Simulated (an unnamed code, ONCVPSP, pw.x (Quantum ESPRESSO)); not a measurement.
zirconium (Zr): does the ONCV potential hold in the solid?

```
Element                 : zirconium
Generator               : ONCVPSP 4.0.1.1 (patched build)
Type                    : optimised norm-conserving Vanderbilt (ONCV)
Functional              : PBEsol
Relativity              : scalar-relativistic
Frozen core             : [Kr]
Valence charge          : 4
Reference configuration : 4d2 5s2
Partial waves           : 5s: rc 3.45 bohr, ncon 4, nbas 8, qcut 2.3 1/bohr, 3 projectors, debl 2.7 Ha; p scattering state at 0.1 Ha: rc 2.85 bohr, ncon 5, nbas 9, qcut 2.6 1/bohr, 2 projectors, debl 4 Ha; 4d: rc 2.55 bohr, ncon 3, nbas 8, qcut 6.8 1/bohr, 2 projectors, debl 2.9 Ha
Local potential         : polynomial inside 1.95 bohr (lpopt 5, dvloc0 -1 Ha)
Core correction         : Teter function, fcfact 5.75, rcfact 1.78
```

In the p channel the program set the typed energies aside and used 0.050, 4.050 Ha.

Atomic tests: cutoffs needed: 13 Ha and 15 Ha (the cutoffs (Ha) at which the residual kinetic energy of the hardest occupied pseudo-wave falls to 1 and 0.1 mHa per electron) The cutoffs count occupied waves only; projector 2 of the p channel, the hardest unoccupied one, needs 41 Ha at the loose tolerance.; ghost test: no bound ghost flagged; GHOST(+) flagged for s at 73.5 eV, p at 90.9 eV, s at 202.9 eV; largest excitation error: -1399 meV (all-electron minus pseudo) for 4d1 5s0, out of 4 test configurations.

Crystal test: diamond Zr in pw.x 7.5, no spin, 8³ k-points, Fermi–Dirac smearing 0.01 Ry, cutoffs 50/200 Ry. The lattice is a test structure that the element need not adopt, and mesh and smearing are coarse.

pw.x input:

```
&control
  calculation='scf', prefix='x', pseudo_dir='./', outdir='./tmp', tstress=.true., disk_io='low'
/
&system
  ibrav=0, nat=2, ntyp=1, ecutwfc=50, ecutrho=200, nbnd=11,
  occupations='smearing', smearing='fd', degauss=0.01
/
&electrons
  conv_thr=1e-09, mixing_beta=0.4, electron_maxstep=70
/
ATOMIC_SPECIES
Zr 1.0 Zr.UPF
CELL_PARAMETERS angstrom
  0.00000000 3.07626691 3.07626691
  3.07626691 0.00000000 3.07626691
  3.07626691 3.07626691 0.00000000
ATOMIC_POSITIONS crystal
Zr 0.0000 0.0000 0.0000
Zr 0.2500 0.2500 0.2500
K_POINTS automatic
8 8 8 0 0 0
```

```bash
pw.x < Zr.scf.in > Zr.scf.out
```

Task: How does the run end?

Result: It converges; the pressure is -2.29 GPa against 0.02 GPa from all-electron LAPW. The largest radius (3.45 bohr) exceeds half the bond length (2.52 bohr), so the spheres overlap, which is one possible source of error among others. This is a poor potential for the solid. The log shows:

```
     Exchange-correlation= PBESOL
     number of k points=    29  Fermi-Dirac smearing, width (Ry)=  0.0100
     iteration #  1     ecut=    50.00 Ry     beta= 0.40
     total energy              =     -19.05059627 Ry
     estimated scf accuracy    <       0.02405983 Ry
     iteration #  2     ecut=    50.00 Ry     beta= 0.40
     total energy              =     -19.05434707 Ry
     estimated scf accuracy    <       0.00084641 Ry
     iteration #  3     ecut=    50.00 Ry     beta= 0.40
     c_bands:  1 eigenvalues not converged
     c_bands:  1 eigenvalues not converged
     c_bands:  1 eigenvalues not converged
     total energy              =     -19.05522931 Ry
     estimated scf accuracy    <       0.00024314 Ry
     iteration #  4     ecut=    50.00 Ry     beta= 0.40
     total energy              =     -19.05527247 Ry
     estimated scf accuracy    <       0.00016213 Ry
     [... 3 iterations left out ...]
     iteration #  8     ecut=    50.00 Ry     beta= 0.40
     total energy              =     -19.05530429 Ry
     estimated scf accuracy    <       0.00000002 Ry
     iteration #  9     ecut=    50.00 Ry     beta= 0.40
     total energy              =     -19.05530429 Ry
     estimated scf accuracy    <       0.00000002 Ry
     iteration # 10     ecut=    50.00 Ry     beta= 0.40
     total energy              =     -19.05530428 Ry
     estimated scf accuracy    <       0.00000001 Ry
     iteration # 11     ecut=    50.00 Ry     beta= 0.40
     the Fermi energy is     6.4082 ev
!    total energy              =     -19.05530429 Ry
     estimated scf accuracy    <          6.7E-10 Ry
     smearing contrib. (-TS)   =      -0.02035862 Ry
     The total energy is F=E-TS. E is the sum of the following terms:
     one-electron contribution =       8.87140454 Ry
     hartree contribution      =       0.63023110 Ry
     xc contribution           =     -13.71045157 Ry
     ewald contribution        =     -14.82612974 Ry
     convergence has been achieved in  11 iterations
          total   stress  (Ry/bohr**3)                   (kbar)     P=      -22.95
```

One of the runs behind this, made with ONCVPSP, took 5.9 s on one thread of Arm Neoverse V1. Launch command: `oncvpsp.x < Zr.dat > Zr.out`. The machine was shared with other jobs, which can slow a run.
